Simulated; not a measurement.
**EuGa4: Lu on a Ga site**

Level of theory: PBE, collinear spin, scalar-relativistic; plane waves to 420 eV (PAW set soft_2), k-mesh 4×4×2 shifted by half a step.

The relaxed host crystal (no gap at this level of theory):

```
CELL_PARAMETERS angstrom
-2.21697 2.21697 5.30679
2.21697 -2.21697 5.30679
2.21697 2.21697 -5.30679
ATOMIC_POSITIONS crystal
Eu 0.00000 0.00000 0.00000
Ga 0.75000 0.25000 0.50000
Ga 0.25000 0.75000 0.50000
Ga 0.38287 0.38287 0.00000
Ga 0.61713 0.61713 0.00000
```

Supercell of 20 atoms, rows of the matrix [[-1,1,0],[-1,-1,-2],[-1,-1,0]] times the cell vectors; Lu on a Ga site at (0.750, 0.250, 0.500) in fractions of the cell above. Atoms are relaxed at the host's cell, from a start shaken by 0.03 Å near the defect.

Distances from the Lu atom (Å), by shell of the perfect crystal:

```
shell  perfect crystal  relaxed, charge 0
 4 Ga             2.63               2.72
```

```json
{"charge": "0", "moment of the cell (μB)": "27.77", "moment on Lu (μB)": "0.02", "4f electrons on Lu": "14.0", "gap of the cell on the mesh (eV)": "0.00"}
```

Formation energy of the neutral defect: 0.26 eV, taking atoms from and to the elements' standard states (no corrections for gases), so it belongs to those chemical potentials alone.

Relaxed cell at charge 0:

```
EuGa4 Lu_Ga charge 0
1.0
     4.4339   -4.4339    0.0000
    -4.4339   -4.4339    0.0000
     0.0000    0.0000  -10.6136
Eu Lu Ga
4 1 15
Direct
  0.0029 0.9968 0.9871
  0.4982 0.9940 0.5109
  0.4957 0.5039 0.9884
  0.0055 0.5013 0.5110
  0.7495 0.2500 0.2493
  0.2473 0.2538 0.7494
  0.2470 0.7521 0.2496
  0.7453 0.7521 0.7494
  0.2505 0.2481 0.2494
  0.7548 0.2449 0.7495
  0.7516 0.7490 0.2494
  0.2567 0.7433 0.7495
  0.0086 0.5060 0.1103
  0.5056 0.4936 0.6184
  0.4932 0.9908 0.1105
  0.0076 0.9916 0.6211
  0.9966 0.5051 0.8790
  0.4905 0.5092 0.3870
  0.4949 0.0034 0.8793
  0.0053 0.9942 0.3900
```

Caveats: 4f shell without a U, which puts 4f levels too near the Fermi level; open f or d shells may hold a state above the lowest; small supercell, so energies and levels can be off by tenths of an eV; one random start near the defect, so other minima are possible.

Wall times, where recorded: PBE single point (20 atoms), 8 s; PBE cell relaxation (5 atoms), 45 s; PBE relaxation (20 atoms), 9.1 min. They ran on 8 threads of Intel Xeon 6975P-C (Granite Rapids). Launch command: `dft run input.yaml --threads 8 --pin off --max-ram 14336MiB --backend cpu --events-out ev --progress --plain --runs-dir out`. The times give a sense of scale, and aren't a controlled comparison. The machines were shared, so the times are rough. The program was a development build.
